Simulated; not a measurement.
MgO, SrO, BaO: one prototype (CsCl type), with Mg, Sr, Ba on the same site. Each was relaxed with r2SCAN in a plane-wave code, and the gaps are read on those cells (d direct, i indirect). The cells were built from prototypes, so some may not be known phases; spin polarisation is off.

| compound | a (Å) | gap, PBE (eV) | gap, r2SCAN (eV) | gap, HSE06 (eV) | mean ε∞, r2SCAN | G0W0@PBE gap (eV) |
| --- | --- | --- | --- | --- | --- | --- |
| MgO | 2.623 | 2.64 i (M → Γ) | 3.49 i (M → Γ) | 4.20 i (M → Γ) | 3.4 | 4.62 (133 empty bands, 220 eV, 6×6×6) |
| BaO | 3.319 | 1.86 d (Γ) | 2.27 d (Γ) | 3.17 d (Γ) | 4.8 | 2.99 (270 empty bands, 220 eV, 4×4×4) |

G0W0 gaps are PBE's gap plus the shift on the mesh. No extrapolation in bands, cutoff or mesh was made for G0W0.

(1) Fill in the row for SrO.

Results:

(1)
```csv
compound,a (Å),"gap, PBE (eV)","gap, r2SCAN (eV)","gap, HSE06 (eV)","mean ε∞, r2SCAN",G0W0@PBE gap (eV)
SrO,3.103,2.80 i (M → Γ),3.31 i (M → Γ),4.33 i (M → Γ),4.1,–
```
Sr has 8 O at 2.69 Å; O has 8 Sr at 2.69 Å.

Spin-orbit coupling is left out.

The meshes of the hybrids are coarse, so their gaps aren't converged to the digits shown.

Cost: 23 timed runs behind this (inputs of 2 atoms) took 0.78 s to 2.5 min of wall time each (median 6.7 s), on 2 to 4 threads of Arm Neoverse N1 or Arm Neoverse V2 (where recorded). Some hosts were shared with other jobs. The program was a development build.
